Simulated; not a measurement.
An unnamed-code input:

```yaml
crystal:
  lattice:
    - [0.0, 2.1103341512, 2.1103341512]
    - [2.1103341512, 0.0, 2.1103341512]
    - [2.1103341512, 2.1103341512, 0.0]
  atoms:
    - { symbol: Nb, position: [0.0, 0.0, 0.0] }
hamiltonian:
  xc: hse06
  pseudopotentials:
    kind: paw
    paw:
      Nb: "pseudopotentials/Nb.paw"
basis:
  ecutwfc: 420
  fft_grid_basis: typed
kpoints:
  mp_grid: { grid: [7, 7, 7], shift: [0, 0, 0] }
magnetization:
  spin_polarized: false
scf:
  occupations: { method: fermi_dirac, width: 0.1 }
output:
  write_density: true
  write_potential: true
  elf: true
  volumetric_format: npy
```

Output

```
Engine: dft, aarch64-unknown-linux-gnu
Pseudopotentials: kind: paw
Pseudopotential: Nb, paw, valence charge 13, recommended cutoff 420 eV (normal) 
Functional definition: HSE06
  parameter a = 0.25
  parameter omega = 0.11/bohr
  exchange = pbe_x - a*pbe_x_sr(omega) + a*exact_x_sr(omega)
  correlation = pbe_c
Crystal: 1 atoms, lattice volume = 18.797 Å³
Basis set: ecut = 420 eV, 339 PW (Γ)
Bands: 11, of which v1, the nominal top of the filled ones, is band 7 counted from 1 (6 counted from 0)
Symmetry: 48 space group operations
Space group: Fm-3m (ITA 225), of the structure as read, at distance tolerance 2.7e-5 Å
k-points: 20 of 343
Non-local potential: Nb, projectors of the file, l = 0: 3, l = 1: 2, l = 2: 2, l = 3: 1
PAW form: soft (Blöchl's): semilocal exchange-correlation on the pseudo side does not see the compensation charge
PAW frozen core: Nb, regenerated for the run's functional, and the local potential with it (the file was generated under x = pbe(κ = 0.804, μ = 0.2195149727645171), c = pbe(β = 0.06672455060314922))
PAW one-centre angular grid: Nb, 590 points (default); XC on 64 Gauss nodes
Initial density: superposition of atomic densities (neutral atoms: chi_scale 0, normalization atom), corrected by the library's trained network
Initial wavefunctions: pseudopotential atomic-orbital guess
Functional: x = pbe(κ = 0.804, μ = 0.2195149727645171), c = pbe(β = 0.06672455060314922), warm-up for x = pbe(κ = 0.804, μ = 0.2195149727645171) + 0.25 (exact − pbe) at short range (hse, ω = 0.20786987370883472 Å⁻¹), c = pbe(β = 0.06672455060314922); HSE06 as pw.x's `hse` composes it (authors' and Libxc's form: `xc: wpbeh`)
SCF iter   1: F=—  HF=-4552.005102 eV  |F-HF|=—  |Δ(HF+E_count)|=         —  Δρ=2.37e-3  dr2=3.94e-4  ethr=1.77e-3  ⟨swp⟩=6.9  Hψ=880  notcnv=0
SCF iter   2: F=—  HF=-4552.005410 eV  |F-HF|=—  |Δ(HF+E_count)|=   3.07e-4  Δρ=1.14e-3  dr2=7.29e-5  ethr=3.03e-6  ⟨swp⟩=3.1  Hψ=518  notcnv=0
iter 3 solved again at ethr=3.77e-8 eV; its pass at ethr=5.60e-7 eV (dr2=4.90e-6 eV) is discarded
SCF iter   3: F=—  HF=-4552.005492 eV  |F-HF|=—  |Δ(HF+E_count)|=   8.20e-5  Δρ=2.57e-4  dr2=5.09e-6  ethr=3.77e-8  ⟨swp⟩=2.0  Hψ=748  notcnv=0
SCF iter   4: F=—  HF=-4552.005495 eV  |F-HF|=—  |Δ(HF+E_count)|=   3.37e-6  Δρ=2.71e-5  dr2=7.25e-8  ethr=3.77e-8  ⟨swp⟩=3.0  Hψ=434  notcnv=0
SCF iter   5: F=—  HF=-4552.005495 eV  |F-HF|=—  |Δ(HF+E_count)|=   1.51e-8  Δρ=9.70e-6  dr2=8.45e-9  ethr=5.58e-10  ⟨swp⟩=3.0  Hψ=515  notcnv=0
SCF iter   6: F=—  HF=-4552.005495 eV  |F-HF|=—  |Δ(HF+E_count)|=   3.09e-9  Δρ=4.25e-6  dr2=1.48e-9  ethr=6.50e-11  ⟨swp⟩=2.0  Hψ=367  notcnv=0
SCF iter   7: F=-4552.005495 eV  HF=-4552.005495 eV  |F-HF|=4.55e-12  |Δ(HF+E_count)|=  5.78e-10  Δρ=3.24e-7  dr2=8.44e-12  ethr=1.14e-11  ⟨swp⟩=3.0  Hψ=480  notcnv=0
SCF 1 converged in 7 iterations: F = -4552.005495 eV  dr2 = 8.44e-12
Initial density: handed on by an earlier stage of this run
Initial wavefunctions: those handed on with the density
Functional: x = pbe(κ = 0.804, μ = 0.2195149727645171) + 0.25 (exact − pbe) at short range (hse, ω = 0.20786987370883472 Å⁻¹), c = pbe(β = 0.06672455060314922); HSE06 as pw.x's `hse` composes it (authors' and Libxc's form: `xc: wpbeh`)
Exchange kernel: α = 0.2500, screened, ω = 0.2079 Å⁻¹, Wigner–Seitz truncation, v(0) = 1045.1374 eV·Å³, q-mesh 7×7×7, nearest image of the exchange supercell L = 20.89 Å, pair-density grid 12×12×12, without the augmentation charges, whose exchange is taken in its separable form by FFT convolution over the k-point mesh (sized by the pseudopotential files, 18×18×18 at the most), smooth part of the exact exchange by density-matrix convolution
Frozen-core exchange: fock
iter 1 solved again at ethr=2.16e-4 eV; its pass at ethr=1.00e-1 eV (dr2=2.80e-2 eV) is discarded
SCF iter   1: F=—  HF=-4553.933256 eV  |F-HF|=—  |Δ(HF+E_count)|=         —  Δρ=1.13e-2  dr2=3.19e-2  ethr=2.16e-4  ⟨swp⟩=3.2  Hψ=863  notcnv=0
SCF iter   2: F=—  HF=-4553.920109 eV  |F-HF|=—  |Δ(HF+E_count)|=   1.31e-2  Δρ=2.44e-3  dr2=2.10e-3  ethr=2.16e-4  ⟨swp⟩=3.0  Hψ=494  notcnv=0
SCF iter   3: F=—  HF=-4553.927515 eV  |F-HF|=—  |Δ(HF+E_count)|=   7.41e-3  Δρ=2.40e-3  dr2=8.72e-4  ethr=5.42e-6  ⟨swp⟩=3.0  Hψ=486  notcnv=0
SCF iter   4: F=—  HF=-4553.927233 eV  |F-HF|=—  |Δ(HF+E_count)|=   2.82e-4  Δρ=7.95e-4  dr2=7.94e-5  ethr=5.42e-6  ⟨swp⟩=3.0  Hψ=421  notcnv=0
SCF iter   5: F=—  HF=-4553.927416 eV  |F-HF|=—  |Δ(HF+E_count)|=   1.83e-4  Δρ=2.54e-4  dr2=1.23e-5  ethr=3.48e-7  ⟨swp⟩=2.9  Hψ=415  notcnv=0
SCF iter   6: F=-4553.927413 eV  HF=-4553.927413 eV  |F-HF|=7.19e-11  |Δ(HF+E_count)|=   3.26e-6  Δρ=4.93e-6  dr2=3.42e-6  ethr=6.81e-8  ⟨swp⟩=3.0  Hψ=480  notcnv=0
SCF 2 stopped early in 6 iterations: F = -4553.927413 eV  dr2 = 3.42e-6
hybrid outer 1: dexx = +9.025e-3 eV, tail = 9.59e-6 eV
Exchange kernel: α = 0.2500, screened, ω = 0.2079 Å⁻¹, Wigner–Seitz truncation, v(0) = 1045.1374 eV·Å³, q-mesh 7×7×7, nearest image of the exchange supercell L = 20.89 Å, pair-density grid 12×12×12, without the augmentation charges, whose exchange is taken in its separable form by FFT convolution over the k-point mesh (sized by the pseudopotential files, 18×18×18 at the most), smooth part of the exact exchange by density-matrix convolution
Frozen-core exchange: fock
SCF iter   1: F=—  HF=-4553.927360 eV  |F-HF|=—  |Δ(HF+E_count)|=         —  Δρ=6.23e-5  dr2=8.00e-7  ethr=3.69e-7  ⟨swp⟩=3.7  Hψ=539  notcnv=0
iter 2 solved again at ethr=6.47e-11 eV; its pass at ethr=4.56e-9 eV (dr2=8.41e-9 eV) is discarded
SCF iter   2: F=-4553.927359 eV  HF=-4553.927359 eV  |F-HF|=3.92e-9  |Δ(HF+E_count)|=   2.25e-7  Δρ=1.91e-5  dr2=2.98e-8  ethr=6.47e-11  ⟨swp⟩=2.2  Hψ=926  notcnv=0
SCF 3 converged in 2 iterations: F = -4553.927359 eV  dr2 = 2.98e-8
hybrid outer 2: dexx = +1.439e-7 eV, tail = 6.38e-8 eV, Δε = 2.54e-3 eV (about 2.19e-4 eV left of the loop's levels)
hybrid SCF converged: 2 outer / 8 inner (+7 warm-up), last move |dexx| = 1.44e-7 eV, tail = 6.38e-8 eV
Stability not checked: this state was not tested for a lower state beside it, because the functional holds exact exchange (a hybrid, or Hartree-Fock), whose exchange loop this test does not read (fock_operator; see scf.lower_state_search)
Free energy (F): -4553.927360 eV
Frozen-core exchange: fock
Harris-Foulkes:  -4553.927360 eV  (|F-HF|=3.92e-9)
Internal energy: -4553.902023 eV  (E = F + TS)
E sigma→0 (E₀):  -4553.914691 eV
Entropy (-TS):   -0.025337 eV (-25.337 meV/atom)
Fermi energy:    17.328629 eV
--- Per-component energies (eV) ---
  E_band       = -104.163718
  E_kinetic    = 392.762210
  E_local      = -712.403689  (includes V_loc(G=0)·N_el)
  E_nonlocal   = 117.714664
  E_hartree    = 219.877953
  E_xc         = -140.467091
  E_vxc        = -168.913980  (∫ρ·V_xc dr)
  E_exx        = -35.861040  (= α·E_x^exact, valence–valence)
  E_paw        = -3073.344555  (= ΣΔE_a)
  E_vpaw       = -101.355905  (= ΣTr[D̂ρ^β])
  E_aug_tail   = 0.000008  (compensation charges beyond the density's cutoff)
  E_ewald      = -1321.762911
  E_core_change = -0.417572  (= ΣΔE_core)
  E_smearing   = -0.025337  (= −TS)
  E_closure    = -0.000000  (closes the sum)
  Σ components = -4553.927360   (vs F -4553.927360, Δ=9.09e-13)
--- Band table (eV; the first three rows and the last of 20) ---
  k-point 0: bands = ["-41.4948", "-15.4018", "-15.4018", "-15.4018", "9.9591", "17.5588", "17.5588", "17.5588", "20.7071"]
  k-point 1: bands = ["-41.4542", "-15.6699", "-15.4328", "-15.4328", "10.7710", "16.8647", "17.8855", "17.8855", "20.4365"]
  k-point 2: bands = ["-41.3616", "-16.2469", "-15.5018", "-15.5018", "12.3388", "16.3928", "17.9279", "17.9279", "20.9341"]
  k-point 19: bands = ["-41.2088", "-16.3195", "-16.2393", "-15.8144", "14.2023", "15.0831", "16.4525", "19.8536", "22.5983"]
  guard bands above this table: 2 of the run's 11 bands. The solve was not asked for them (output.publish_guard_bands: true or output.eigenvalues: true publishes all)
```

Command:

```sh
dft run input.yaml --threads 4 --pin off --max-ram 8192MiB --backend cpu --events-out ev --progress --plain --runs-dir out
```

On 4 threads of Arm Neoverse V1 (shared host) this took about 3.3 s of wall time and 9.5 s of CPU time, with 0.85 GiB at the peak.
